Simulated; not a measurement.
## SrCl₂ under compression: one row to predict

The cell was reached from a generator's guess, though it ends in a space group that the part of the Crystallography Open Database at hand lists for this formula.

Method: DFT PBE, scalar-relativistic, plane waves, PAW. Cutoff 420 eV, Γ-centred 6×6×6 mesh (3-atom cell), Gaussian smearing of 0.02 eV, no spin polarisation.

Space group Fm-3m (No. 225). a = 7.039 Å, b = 7.039 Å, c = 7.039 Å, α = 90.00°, β = 90.00°, γ = 90.00°
| atom | site | symmetry | x | y | z |
| --- | --- | --- | --- | --- | --- |
| Sr | 4b | m-3m | 0.5000 | 0.0000 | 0.0000 |
| Cl | 8c | -43m | 0.2500 | 0.7500 | 0.7500 |

The cell was set to several volumes, with shape and atoms relaxed at each where symmetry leaves them free. Pressure is positive in compression, and energies count from the lowest row.

```csv
row,V (Å³/atom),P (GPa),ΔE (meV/atom),gap on mesh (eV)
1,25.579,5.78,56.3,5.44
2,26.451,?,?,?
3,27.323,2.43,12.6,5.48
4,28.195,1.13,3.1,5.36
5,29.067,0.03,0.0,5.24
6,29.939,-0.91,2.5,5.13
7,30.811,-1.70,9.6,5.02
8,31.974,-2.57,25.2,4.88
```

**Question.** Find B = −V·ΔP/ΔV from rows 4 and 6 and from rows 1 and 3, and from the two its slope B′ and its value B0 at zero pressure.

**Answer.** Rows 4 and 6 give −(28.195 + 29.939)/2 × (-0.91 − (1.13))/(29.939 − 28.195) = 34.0 GPa at a mean pressure of 0.11 GPa. Rows 1 and 3 give −(25.579 + 27.323)/2 × (2.43 − (5.78))/(27.323 − 25.579) = 50.8 GPa at a mean pressure of 4.11 GPa. So B′ = (50.8 − 34.0)/(4.11 − (0.11)) = 4.20 and B0 = 34.0 − 4.20 × (0.11) = 33.5 GPa. A third-order Birch–Murnaghan fit to all the energies gives B0 = 33.6 GPa and B′ = 4.5.

**Question.** Estimate the pressure and energy of row 2.

**Answer.** From row 5, V0 = 29.067 × (1 + (0.03)/33.5) = 29.093 Å³/atom. Murnaghan's form P = (B0/B′)·[(V0/V)^B′ − 1] gives (33.5/4.20) × [(29.093/26.451)^4.20 − 1] = 3.92 GPa; the computed pressure is 3.96 GPa, so the estimate is off by -0.04 GPa. The work of compression from row 3, with the mean of the two pressures, gives ΔE = 12.6 + (3.92 + 2.43)/2 × (27.323 − 26.451)/160.2 × 1000 = 29.9 meV/atom (1 eV/Å³ = 160.2 GPa); the computed value is 29.9 meV/atom.

**Question.** Fit the gap against pressure through the other rows and estimate it at the computed pressure of row 2.

**Answer.** Over the 7 rows the mean pressure is 0.5986 GPa and the mean gap is 5.221 eV. The sums of products of deviations are S_xx = 48.41 and S_xy = 3.352, so the slope is 3.352/48.41 = 0.06924 (r = 0.88, rms misfit 0.10 eV). At 3.96 GPa the line gives 5.221 + (0.06924) × (3.96 − 0.5986) = 5.45 eV. The computed value is 5.47 eV, so the line is off by -0.02 eV, no more than the largest miss among the fitted rows (0.14 eV). The rows follow a line poorly: the gap bends, or the lowest transition changes along the series.

Kohn–Sham gaps at this level usually fall short of measured ones. All volumes keep the k mesh of the relaxed cell. A later test with randomly moved atoms came back to the same energy, though modes that don't fit the test's cell weren't probed.

Wall times with 3 atoms in the input, where recorded: PBE single point (7 runs), 1.5 to 2.2 s each; PBE cell relaxation (2 runs), 3.8 to 35 s each. They ran on one thread of Arm Neoverse V1. Launch command: `dft run input.yaml --threads 1 --pin off --max-ram 2560MiB --backend cpu --events-out ev --progress --plain --runs-dir out`. This isn't a like-for-like benchmark. The hosts were shared, and the program was a development build.
